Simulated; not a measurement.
TaNO: ¹⁴N nuclear quadrupole resonance

Cell: a structure deposited in the COD whose atoms were relaxed with PBE, the cell held.

Space group P2_1/c (No. 14); a = 4.9900, b = 5.0500, c = 5.2000 Å, β = 99.80°.

| site | Wyckoff | site symmetry | x | y | z |
| --- | --- | --- | --- | --- | --- |
| Ta | 4e | 1 | 0.2938 | 0.0456 | 0.2159 |
| N | 4e | 1 | 0.4428 | 0.7559 | 0.4798 |
| O | 4e | 1 | 0.0621 | 0.3258 | 0.3467 |

One atom of each set is listed.

Method: Kohn–Sham DFT, LDA, plane waves and PAW, scalar-relativistic, 420 eV cutoff, Γ-centred 6×6×6 k-points, Fermi–Dirac smearing 0.02 eV.

¹⁴N: I = 1, Q = 20.44 mb (year-2017 value). Static lattice, zero field.

Q: The simulated lines lie at 0.146, 0.366, 0.512 MHz. What are |C_Q|, η and |V_zz| at N?

A: For I = 1 the lines are ν± = (3/4)|C_Q|(1 ± η/3) and ν₀ = |C_Q|η/2. Here |C_Q| = 0.585 MHz, η = 0.50 and |V_zz| = 1.18 × 10²¹ V/m². The calculation gives V_zz positive; the lines don't show the sign. The site has 4 Ta at 2.06–2.17 Å.

At this cell the LDA pressure is -12 GPa, so with LDA the cell would shrink if it were relaxed. Without spin–orbit coupling the gradients at and beside Ta can be off by some per cent, at some sites by more.

The run behind this (12 atoms in its input) needed 16 s of wall time on 4 threads of Intel Xeon Platinum 8259CL (Skylake/Cascade Lake), with a peak memory of 0.9 GiB. The command was `dft run input.yaml --threads 4 --pin off --max-ram 8192MiB --backend cpu --events-out ev --progress --plain --runs-dir out`. The host was shared with other jobs. The program was a development build.
